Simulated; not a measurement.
**ScClO: reading a single point**

```xyz
6
Lattice="3.4867 0.0000 0.0000 0.0000 3.8832 0.0000 0.0000 0.0000 8.5436" Properties=species:S:1:pos:R:3 pbc="T T T"
Cl    0.8717    0.9708    1.4317
Cl    2.6150    2.9124    7.1118
O     2.6150    2.9124    3.9975
O     0.8717    0.9708    4.5460
Sc    2.6150    0.9708    3.3611
Sc    0.8717    2.9124    5.1824
```

Single point with PBE, no spin polarisation. Cutoff 420 eV, PAW datasets, 7×7×3 Γ-centred k mesh, fermi-dirac filling (width 0.1 eV).

- Formation energy: -2.95 eV an atom against the elements' usual phases (free molecules for gases, crystals otherwise, with no correction for O₂ or N₂), so it is bound against them; other compounds may still compete. Relaxing would lower it.
- Electronic structure: The gap is 3.55 eV, indirect (the least direct gap found is 3.68 eV).
- Band edges: Within 0.7 eV of the edges, the states project mainly on Cl p (90 %) below the gap and on Sc d (86 %) above it.
- Forces: The largest is on Sc5 (and as large on other atoms): 1.62 eV/Å, components (0.00, 0.00, -1.62). It makes 108° with the line to a nearest neighbour, O3 at 2.04 Å.

Origin: a known structure type with other elements, at an estimated volume, so it need not be a known compound. Caveats: atoms or cell far from equilibrium.

Cost: the run behind this (6 atoms in its input) needed 42 s (wall time) on one thread (processor not recorded). The program was a development build.
